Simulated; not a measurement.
⁴¹K NMR of the central transition in K3TaS4

Cell: a measured structure from the Crystallography Open Database (COD), its atoms then relaxed with PBE in this cell.

Space group Pnma (No. 62); a = 9.3150, b = 10.8490, c = 9.4070 Å.

| site | Wyckoff | site symmetry | x | y | z |
| --- | --- | --- | --- | --- | --- |
| K1 | 8d | 1 | 0.5574 | 0.5463 | 0.2884 |
| K9 | 4c | .m. | 0.6354 | 0.2500 | 0.0815 |
| Ta | 4c | .m. | 0.7140 | 0.2500 | 0.5122 |
| S17 | 4c | .m. | 0.4894 | 0.2500 | 0.4141 |
| S21 | 4c | .m. | 0.6917 | 0.2500 | 0.7539 |
| S25 | 8d | 1 | 0.8336 | 0.4240 | 0.4459 |

One atom of each set is listed.

Computed with an electronic-structure code: DFT, r2SCAN, plane waves and PAW, scalar-relativistic, 500 eV cutoff, Γ-centred 3×3×3 k-points, Fermi–Dirac smearing 0.02 eV.

⁴¹K has I = 3/2 and Q = 73.40 mb (Pyykkö 2018); at 11.7 T its Larmor frequency is ν₀ = 12.8 MHz. Only the quadrupole interaction is simulated: positions count from each site's isotropic chemical shift, and shift anisotropy, dipolar and J coupling are left out.

The K sites: K1 (8 atoms; 7 S at 3.23–3.59 Å; also 1 K at 3.83 Å); K9 (4 atoms; 7 S at 3.13–3.77 Å; also 2 K at 3.83 Å, 2 S at 4.33 Å).

Fitted components of the simulated spectrum:

```json
{"component": "A", "|C_Q| (MHz)": "2.40", "η": "0.80"}
{"component": "B", "|C_Q| (MHz)": "3.00", "η": "0.77"}
```

(1) Which site most likely gives which component?

Answers

(1) By the calculation, A is K1, B is K9. Like point charges on the first shell alone (each adding as 1/d³) would give the same order.

The run took 4.1 min of wall time (4.1 min of CPU time) and 2.6 GiB at its peak, on 1 thread of Arm Neoverse V2 (aarch64; 8 cores open to the job, memory cap 3.0 GiB, no GPU), a shared host with a load of 0.5 a core.
